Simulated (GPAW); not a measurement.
PrN:

```xyz
2
Lattice="0.0000 2.5750 2.5750 2.5750 0.0000 2.5750 2.5750 2.5750 0.0000" Properties=species:S:1:pos:R:3 pbc="T T T"
Pr    2.5750    2.5750    2.5750
N     0.0000    0.0000    0.0000
```

The cell comes from a database or a generator and needn't be the stable form of this composition.

Base run:

| Item | Value |
| --- | --- |
| Program | GPAW 26.7.0 |
| Functional | PBE |
| Potentials or basis | GPAW PAW data sets (gpaw-data 1.2.1) |
| Cutoff | 600 eV |
| Basis | pw |
| k mesh | 6 × 6 × 6 |
| Occupations | gaussian, width 0.05 eV |
| Spin | collinear spin, ferromagnetic start |
| Starting moments | [2.0, 0.0] μB |
| Fixed moment | 2 μB |
| Hubbard terms | Pr f U = 7 eV |

Its results: pressure 0.3 GPa; net moment 2.00 μB per cell; site moments Pr +2.08; N -0.12 μB.

Task: The run is repeated on the same cell with these changes: fixed moment from 2 μB to none; hubbard terms from Pr f U = 7 eV to Pr f U = 2.5 eV. What comes out?

Result: Pressure -8.4 GPa; net moment 1.92 μB per cell; site moments Pr +1.80; N -0.05 μB.

Caveats: the cutoff is short for stress and forces, so pressures can be off by a GPa or more; one-centre terms of the f shell are cut off; the magnetic or orbital state may not be the lowest; the total moment is fixed, so each spin has its own Fermi level (some runs).

Time and hardware: of two timed runs behind this (inputs of 2 atoms), the shorter needed 20 s of wall time and the longer 22 s, on one thread of Intel Xeon 6975P-C (Granite Rapids). The hosts were shared with other jobs, which can slow a run.
